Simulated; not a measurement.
**Relaxing sodium (beta-Sn type)**

Computed with DFT, revPBE, plane waves (420 eV) with PAW, scalar-relativistic. (PAW data from PBE, frozen cores regenerated.)

k-point mesh 10×10×7, Fermi-Dirac smearing 0.1 eV, no spin polarisation. Cell and atoms relax.

Starting structure:

```cif
data_structure
_symmetry_space_group_name_H-M 'P 1'
_symmetry_Int_Tables_number 1
_cell_length_a 5.0175
_cell_length_b 5.0175
_cell_length_c 5.0175
_cell_angle_alpha 97.454
_cell_angle_beta 97.454
_cell_angle_gamma 137.779
_cell_volume 79.19
loop_
_atom_site_label
_atom_site_type_symbol
_atom_site_fract_x
_atom_site_fract_y
_atom_site_fract_z
_atom_site_occupancy
Na1 Na 0.00000 0.00000 0.00000 1
Na2 Na 0.75000 0.25000 0.50000 1
```

Problem. The pressure at the start is 0.2 GPa. By how much does the volume change?

Solution. From 39.59 to 39.52 Å³ per atom, -0.2 %. The final cell has a = 3.709 Å, b = 12.731 Å, c = 3.814 Å, β = 118.64°.

The cell has left the beta-Sn structure type; it ends in C2/c.

Problem. How much energy does the relaxation gain?

Solution. 67.3 meV per atom.

Path of the relaxation (the plane waves are chosen anew near the end, which can shift the energy a little):

```json
{"step": "0", "E − E(final) (meV/atom)": "67.30", "V (Å³/atom)": "39.595", "P (GPa)": "0.22", "max force (eV/Å)": "0.000"}
{"step": "1", "E − E(final) (meV/atom)": "66.89", "V (Å³/atom)": "39.863", "P (GPa)": "0.18", "max force (eV/Å)": "0.000"}
{"step": "2", "E − E(final) (meV/atom)": "65.72", "V (Å³/atom)": "41.276", "P (GPa)": "-0.04", "max force (eV/Å)": "0.000"}
{"step": "3", "E − E(final) (meV/atom)": "65.32", "V (Å³/atom)": "41.645", "P (GPa)": "-0.09", "max force (eV/Å)": "0.000"}
{"step": "4", "E − E(final) (meV/atom)": "64.78", "V (Å³/atom)": "41.770", "P (GPa)": "-0.11", "max force (eV/Å)": "0.000"}
{"step": "5", "E − E(final) (meV/atom)": "58.42", "V (Å³/atom)": "41.634", "P (GPa)": "-0.13", "max force (eV/Å)": "0.004"}
{"step": "6", "E − E(final) (meV/atom)": "49.66", "V (Å³/atom)": "40.548", "P (GPa)": "-0.04", "max force (eV/Å)": "0.001"}
{"step": "7", "E − E(final) (meV/atom)": "46.84", "V (Å³/atom)": "41.849", "P (GPa)": "-0.32", "max force (eV/Å)": "0.000"}
{"step": "8", "E − E(final) (meV/atom)": "37.28", "V (Å³/atom)": "40.509", "P (GPa)": "-0.24", "max force (eV/Å)": "0.001"}
{"step": "9", "E − E(final) (meV/atom)": "29.42", "V (Å³/atom)": "38.787", "P (GPa)": "-0.06", "max force (eV/Å)": "0.003"}
{"step": "10", "E − E(final) (meV/atom)": "26.38", "V (Å³/atom)": "37.641", "P (GPa)": "-0.10", "max force (eV/Å)": "0.000"}
{"step": "11", "E − E(final) (meV/atom)": "26.23", "V (Å³/atom)": "37.323", "P (GPa)": "0.04", "max force (eV/Å)": "0.000"}
{"step": "12", "E − E(final) (meV/atom)": "26.21", "V (Å³/atom)": "37.477", "P (GPa)": "0.00", "max force (eV/Å)": "0.000"}
{"step": "13", "E − E(final) (meV/atom)": "15.04", "V (Å³/atom)": "37.477", "P (GPa)": "0.45", "max force (eV/Å)": "0.000"}
{"step": "14", "E − E(final) (meV/atom)": "6.31", "V (Å³/atom)": "37.973", "P (GPa)": "0.32", "max force (eV/Å)": "0.005"}
{"step": "15", "E − E(final) (meV/atom)": "1.21", "V (Å³/atom)": "38.647", "P (GPa)": "0.17", "max force (eV/Å)": "0.013"}
{"step": "16", "E − E(final) (meV/atom)": "0.89", "V (Å³/atom)": "39.464", "P (GPa)": "0.00", "max force (eV/Å)": "0.025"}
{"step": "17", "E − E(final) (meV/atom)": "0.21", "V (Å³/atom)": "39.521", "P (GPa)": "-0.01", "max force (eV/Å)": "0.001"}
{"step": "18", "E − E(final) (meV/atom)": "0.00", "V (Å³/atom)": "39.521", "P (GPa)": "0.01", "max force (eV/Å)": "0.001"}
```

The k-point mesh keeps fewer symmetry operations than the starting structure has, so the cell can leave it.

Timing: the revPBE relaxation behind this (2 atoms in its input) took 36 s of wall time on 2 threads of Intel Xeon 6975P-C (Granite Rapids). The host was shared, so the time is rough. The program was a development build.
